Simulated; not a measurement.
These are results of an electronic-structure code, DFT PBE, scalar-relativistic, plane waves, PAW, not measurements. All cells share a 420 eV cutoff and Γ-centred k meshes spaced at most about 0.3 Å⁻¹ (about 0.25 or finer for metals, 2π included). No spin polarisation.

Energies over the elements count from the elements' standard structures at the same level (H₂ as a molecule), with no fitted energy shifts.

Temperature and zero-point effects are left out. Larger cells and other orderings weren't all tried, so the list isn't exhaustive. These runs have no spin–orbit coupling, which can matter for Ta. With hydrogen, zero-point motion can shift formation energies by some tens of meV/atom.

A search for Ta₂H₃ gave 8 distinct relaxed structures. Coordination counts H atoms around Ta (those within 1.25 times the shortest such distance or 1.15 times the sum of covalent radii, 1.27 where that leaves under three; a slash parts the counts of unlike sites). Cells relaxed within their symmetry can be saddle points.

Question: Which structure of Ta₂H₃ came out lowest?

Answer: The one with the La2O3 (A sesquioxide) type, space group P-3m1 (No. 164), reached from: Pr2O3 type (P-3m1). It has a = 3.063 Å, c = 5.367 Å, 8.7 Å³/atom, no gap on the mesh. Ta has 4 H at 1.96–2.01 Å, 3 H at 2.17 Å and 9 Ta at 3.06–3.07 Å; H on a site of symmetry 3m is surrounded by 4 Ta at 1.96–2.01 Å and 3 H at 2.11 Å; around H on a site of symmetry -3m lie 6 Ta at 2.17 Å. Its energy over the elements is −0.09 eV/atom. A negative formation energy is needed for stability but isn't enough: competing phases decide. An observed structure of this formula, if there is one, may be missing.

```
Ta H
1.0
     3.06336    0.00000    0.00000
    -1.53168    2.65295    0.00000
     0.00000    0.00000    5.36707
Ta H
2 3
Direct
  0.66667 0.33333 0.76638
  0.33333 0.66667 0.23362
  0.66667 0.33333 0.39273
  0.33333 0.66667 0.60727
  0.00000 0.00000 0.00000
```

Question: How much higher is the Pm-3m structure with 9.1 Å³/atom and coordination Ta 6/12 (reached from: random cell)?

Answer: 0.40 eV/atom. It has no gap on its mesh.

Question: How much higher is the R32 structure with 8.8 Å³/atom and coordination Ta 6 (reached from: Ni3S2 type (R32))?

Answer: 60 meV/atom. It has no gap on its mesh.

Some structure types and database cells were kept out of the candidates from the start, so a known form may be missing.
